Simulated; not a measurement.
Level of theory: DFT PBE, scalar-relativistic, plane waves, PAW. Settings: cutoff 420 eV, Γ-centred meshes spaced at most about 0.3 Å⁻¹, and about 0.25 Å⁻¹ or finer for metals (2π included), Gaussian smearing. Spin is collinear in cells that carry moments; the others ran without spin or lost their moments.

Temperature and zero-point effects are left out.

Compare these two cells of Zr2NbTe4, each relaxed at this level.

A. (parallel moments up to 0.5 μB)

```
Zr Nb Te
1.0
     7.55650   -1.90491    0.00000
     7.55650    1.90491    0.00000
    -3.31970    0.00000    6.42576
Zr Nb Te
2 1 4
Direct
  0.74877 0.74877 0.70144
  0.25123 0.25123 0.29856
  0.00000 0.00000 0.00000
  0.10102 0.10102 0.43662
  0.89898 0.89898 0.56338
  0.36847 0.36847 0.04356
  0.63153 0.63153 0.95644
```

B. (no moments)

```
Zr Nb Te
1.0
    10.76892    0.00000    0.00000
     0.00000    3.85833    0.00000
    -5.41907    0.00000    9.77652
Zr Nb Te
4 2 8
Direct
  0.49152 0.75000 0.36656
  0.50848 0.25000 0.63344
  0.36405 0.25000 0.87751
  0.63595 0.75000 0.12249
  0.10686 0.25000 0.49355
  0.89314 0.75000 0.50645
  0.71565 0.75000 0.64886
  0.28435 0.25000 0.35114
  0.04356 0.25000 0.70868
  0.95644 0.75000 0.29132
  0.65942 0.25000 0.94077
  0.34058 0.75000 0.05923
  0.67718 0.25000 0.33508
  0.32282 0.75000 0.66492
```

Question: Which is lower in energy, and by how much?

Answer: B is lower, by 79 meV/atom. A has space group C2/m (No. 12), 26.4 Å³/atom and no gap on its mesh; B has space group P2_1/m (No. 11), 29.0 Å³/atom and no gap. Their magnetic states differ too. The lower one is the more open, so pressure narrows the difference. In A, Zr is surrounded by 6 Te at 2.87–3.09 Å and 1 Nb at 3.40 Å; Nb is surrounded by 6 Te at 2.81–2.87 Å and 2 Zr at 3.40 Å; Te on its first site is surrounded by 1 Nb at 2.81 Å and 3 Zr at 2.87–2.89 Å; 1 more site not described. In B, Zr on its first site has 6 Te at 2.89–3.00 Å; Nb has 6 Te at 2.80–3.02 Å and 2 Nb at 3.06 Å; Te on its first site has 3 Zr at 2.89–2.90 Å and 1 Nb at 3.02 Å; 4 more sites not described. Both come from invented guesses.

These runs have no spin–orbit coupling, which can matter for Te. The magnetic state reached may not be the lowest. Cells relaxed within their symmetry can be saddle points. Some candidate types were left out of the draw beforehand, so a known form may be missing.
